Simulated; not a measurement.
The calculation used DFT PBE, scalar-relativistic, plane waves, PAW. All cells share a 420 eV cutoff and Γ-centred k meshes spaced about 0.3 Å⁻¹ or finer (0.25 for metals, 2π included). No spin polarisation.

All energies are static (0 K, no zero-point motion).

Two relaxed structures of Nb2Te5:

A. Space group P-3m1 (No. 164), trigonal, a = 3.625 Å, c = 17.344 Å. Nb is surrounded by 6 Te at 2.80–2.81 Å; around Te on a site of symmetry 3m lie 3 Nb at 2.81 Å and 10 Te at 3.62–3.88 Å; Te on a second site of symmetry 3m is surrounded by 3 Nb at 2.80 Å; around Te on a site of symmetry -3m lie 6 Te at 3.62 Å and 6 Te at 3.88 Å.

B. Space group P-3m1 (No. 164), trigonal, a = 3.595 Å, c = 18.337 Å. Nb is surrounded by 6 Te at 2.81 Å; around Te on a site of symmetry 3m lie 3 Nb at 2.81 Å, 6 Te at 3.60 Å and 3 Te at 3.88 Å; around Te on a second site of symmetry 3m lie 3 Nb at 2.81 Å; Te on a site of symmetry -3m is surrounded by 6 Te at 3.60 Å and 6 Te at 3.88 Å.

**Question.** Which would you expect to be lower, and how large is the difference?

**Answer.** B is lower, by 6 meV/atom. A has space group P-3m1 (No. 164), 28.2 Å³/atom and no gap on its mesh; B has space group P-3m1 (No. 164), 29.3 Å³/atom and no gap. Both come from trial cells of a structure search, whose lowest cell (P2_1/m, 30.8 Å³/atom) lies 64 meV/atom below the lower of the two.

The k mesh leaves some 4 meV/atom of noise in the energy of each metallic cell. No dispersion correction is applied, so the spacing and binding between layers, chains or molecules are poorly described (P-3m1 at 28.2 Å³/atom, P-3m1 at 29.3 Å³/atom), and this can change margins and order among such cells. These runs have no spin–orbit coupling, which can matter for Te. Trial moments fell under 0.15 μB along the way in P-3m1; another start might hold them. B has imaginary phonons (to 67i cm⁻¹), so it is a saddle point at this level. With atoms moved at random, A came back. Some types were kept out of the candidates beforehand, so the set may lack a known form.

Wall times, where recorded: PBE single point (2 runs, 7 atoms), 11 to 12 s each on one thread; PBE cell relaxation (3 runs, 7 to 14 atoms), 1.7 to 1.9 min each on 1 to 4 threads; PBE phonon run, 8.6 min on 3 threads. They ran on Intel Xeon 6975P-C (Granite Rapids). Launch command of the longest: `dft run input.yaml --threads 3 --pin off --max-ram 7680MiB --backend cpu --events-out ev --progress --plain --runs-dir out`. The times give a sense of scale, and aren't a controlled comparison. The hosts were shared with other jobs. The program was a development build.
